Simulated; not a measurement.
Level of theory: DFT PBE, scalar-relativistic, plane waves, PAW. Settings: cutoff 420 eV, Γ-centred meshes spaced at most about 0.3 Å⁻¹, and about 0.25 Å⁻¹ or finer for metals (2π included), Gaussian smearing. No spin polarisation.

Temperature and zero-point effects are left out.

Two relaxed structures of Ta3GeMo:

A.

```xyz
10
Lattice="3.3717 0.0000 0.0000 0.0000 3.3717 0.0000 0.0000 0.0000 14.9946" Properties=species:S:1:pos:R:3 pbc="T T T"
Ta    1.6858    1.6858    7.4973
Ta    1.6858    1.6858   10.5277
Ta    1.6858    1.6858    4.4669
Ta    0.0000    0.0000    0.0000
Ta    1.6858    1.6858   13.4129
Ta    1.6858    1.6858    1.5817
Ge    0.0000    0.0000    2.9836
Ge    0.0000    0.0000   12.0110
Mo    0.0000    0.0000    5.9071
Mo    0.0000    0.0000    9.0875
```

B.

```xyz
5
Lattice="2.3080 1.3325 4.6477 -2.3080 1.3325 4.6477 0.0000 -2.6651 4.6477" Properties=species:S:1:pos:R:3 pbc="T T T"
Ta    0.0000    0.0000    2.7954
Ta    0.0000    0.0000    8.4112
Ta    0.0000    0.0000    5.6208
Ge    0.0000    0.0000   13.8880
Mo    0.0000    0.0000   11.1135
```

Question: Which is lower in energy, and by how much?

Answer: A is lower, by 157 meV/atom. A has space group P4/mmm (No. 123), 17.0 Å³/atom and no gap on its mesh; B has space group R3m (No. 160), 17.2 Å³/atom and no gap. Counting Mo or Ta atoms around Ge (for each partner element, those within 1.25 times its shortest distance or 1.15 times the sum of covalent radii, where it is the nearest in units of that sum or under 1.3), A has Ge 10 and B has Ge 14. In A, around Ta on a site of symmetry 4/mmm lie 8 Mo at 2.87 Å, 2 Ta at 3.03 Å and 4 Ta at 3.37 Å; Ge is surrounded by 8 Ta at 2.77–2.81 Å, 1 Mo at 2.92 Å, 1 Ta at 2.98 Å and 4 Ge at 3.37 Å; around Mo lie 8 Ta at 2.79–2.87 Å, 1 Ge at 2.92 Å, 1 Mo at 3.18 Å and 4 Mo at 3.37 Å; 3 more sites not described. In B, around Ta on its first site lie 4 Ta at 2.83–2.84 Å, 3 Mo at 2.84 Å, 1 Ge at 2.85 Å, 3 Ge at 3.21 Å and 3 Ta at 3.23 Å; around Ge lie 1 Mo at 2.77 Å, 7 Ta at 2.79–2.86 Å, 3 Ta at 3.21 Å and 3 Mo at 3.26 Å; around Mo lie 7 Ta at 2.70–2.84 Å, 1 Ge at 2.77 Å, 3 Ge at 3.26 Å and 3 Ta at 3.30 Å; 2 more sites not described. Both come from invented guesses.

These runs have no spin–orbit coupling, which can matter for Ta. Cells relaxed within their symmetry can be saddle points.
